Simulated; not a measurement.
# Ordered cells of In(N,As) on the zincblende lattice

Small ordered supercells, each relaxed with r2SCAN in a PAW code; x is the share of As. They stand for particular orderings, not for the random alloy. Computed values alone, no measurements; non-magnetic cells, some hypothetical.

- In4AsN3 (R3m, 8 atoms): the symmetry is R3m (No. 160, trigonal); a = 3.678 Å, c = 37.429 Å in the conventional setting, 18.27 Å³ an atom. Around N lie 4 In at 2.14–2.23 Å; around N lie 4 In at 2.17–2.22 Å; around N lie 4 In at 2.19–2.21 Å; around As lie 4 In at 2.54–2.67 Å; around In lie 4 N at 2.17–2.23 Å; around In lie 4 N at 2.19–2.22 Å; around In lie 3 N at 2.21 Å and 1 As at 2.67 Å; around In lie 1 N at 2.14 Å and 3 As at 2.54 Å.
- In4AsN3 (Pmm2, 8 atoms): it is orthorhombic, Pmm2 (No. 25); conventional cell a = 3.704 Å, b = 7.535 Å, c = 5.206 Å, 18.16 Å³ an atom. N is surrounded by 4 In at 2.20–2.22 Å; In is surrounded by 3 N at 2.16–2.20 Å and 1 As at 2.56 Å; N is surrounded by 4 In at 2.16–2.20 Å; In is surrounded by 4 N at 2.20–2.22 Å; As is surrounded by 4 In at 2.56 Å; In is surrounded by 2 N at 2.22 Å and 2 As at 2.56 Å.
- In2AsN (R3m, 4 atoms): it is trigonal, R3m (No. 160); a = 3.886 Å, c = 19.727 Å in the conventional setting, 21.50 Å³ an atom. Around N lie 4 In at 2.16–2.31 Å; around As lie 4 In at 2.55–2.65 Å; around In lie 3 N at 2.31 Å and 1 As at 2.65 Å; around In lie 1 N at 2.16 Å and 3 As at 2.55 Å.
- In2AsN (I-42d, 8 atoms): it is tetragonal, I-42d (No. 122); a = 5.583 Å, c = 10.812 Å in the conventional setting, 21.06 Å³ an atom. N has 4 In at 2.20 Å; In has 2 N at 2.20 Å and 2 As at 2.62 Å; As has 4 In at 2.62 Å.
- In4As3N (R3m, 8 atoms): space group R3m (No. 160), trigonal; conventional cell a = 4.130 Å, c = 40.723 Å, 25.06 Å³ an atom. N is surrounded by 4 In at 2.16–2.44 Å; As is surrounded by 4 In at 2.58–2.64 Å; As is surrounded by 4 In at 2.59–2.63 Å; As is surrounded by 4 In at 2.59–2.62 Å; In is surrounded by 3 N at 2.44 Å and 1 As at 2.64 Å; In is surrounded by 4 As at 2.58–2.63 Å; In is surrounded by 4 As at 2.59–2.62 Å; In is surrounded by 1 N at 2.16 Å and 3 As at 2.59 Å.
- In4As3N (P-43m, 8 atoms): space group P-43m (No. 215), cubic; conventional cell a = 5.825 Å, 24.71 Å³ an atom. Around N lie 4 In at 2.26 Å; around In lie 1 N at 2.26 Å and 3 As at 2.62 Å; around As lie 4 In at 2.62 Å.

d is direct, i indirect.
```tsv
cell	x	volume (Å³/atom)	gap, PBE (eV)	gap, r2SCAN (eV)
In4AsN3 (R3m, 8 atoms)	0.250	18.27	none (overlap 0.32)	none (overlap 0.41)
In4AsN3 (Pmm2, 8 atoms)	0.250	18.16	none (overlap 0.27)	none (overlap 0.20)
In2AsN (R3m, 4 atoms)	0.500	21.50	none (overlap 0.43)	none (overlap 0.42)
In2AsN (I-42d, 8 atoms)	0.500	21.06	0.01 i (S₀–Γ (0.90) → Γ)	0.01 i (S₀–Γ (0.90) → Γ)
In4As3N (R3m, 8 atoms)	0.750	25.06	none (overlap 0.22)	none (overlap 0.10)
In4As3N (P-43m, 8 atoms)	0.750	24.71	none (overlap 0.30)	none (overlap 0.22)
```

**Question.** Which of the orderings at x = 0.250 has the lowest r2SCAN energy?

**Answer.** In4AsN3 (Pmm2, 8 atoms); above it In4AsN3 (R3m, 8 atoms) by 34 meV an atom.

**Question.** Which of the orderings at x = 0.500 has the lowest r2SCAN energy?

**Answer.** In2AsN (I-42d, 8 atoms); above it In2AsN (R3m, 4 atoms) by 151 meV an atom.

**Question.** Which of the orderings at x = 0.750 has the lowest r2SCAN energy?

**Answer.** In4As3N (P-43m, 8 atoms); above it In4As3N (R3m, 8 atoms) by 44 meV an atom.

Spin-orbit coupling is left out, which matters wherever the heavy atoms make up the band edges.

Overlapping bands make a metal at that level, for which these meshes are coarse; small forces, stresses and energy differences are uncertain. A small overlap in a semilocal functional can be an artefact that a hybrid or GW lifts.

Where an edge lies off the special points, it is a point of the mesh or the k point where a search put PBE's edge or least direct gap, reused for the other functionals, whose own edges may lie a little apart.

Wall-clock times with 4 to 8 atoms in the input: PBE band structure (6 runs), 11 to 63 s each; r2SCAN single point (6 runs), 7.2 s to 2.3 min each; PBE relaxation (6 runs), 17 s to 3.2 min each; r2SCAN relaxation (6 runs), 24 s to 4.8 min each. They ran on 2 to 4 threads of various AMD EPYC, Arm Neoverse and Intel Xeon processors. Launch command of the longest: `dft run input.yaml --threads 4 --pin off --max-ram 6451MiB --backend cpu --events-out ev --progress --plain --runs-dir out`. The times give a sense of scale, and aren't a controlled comparison. The hosts were shared, and the program was a development build.
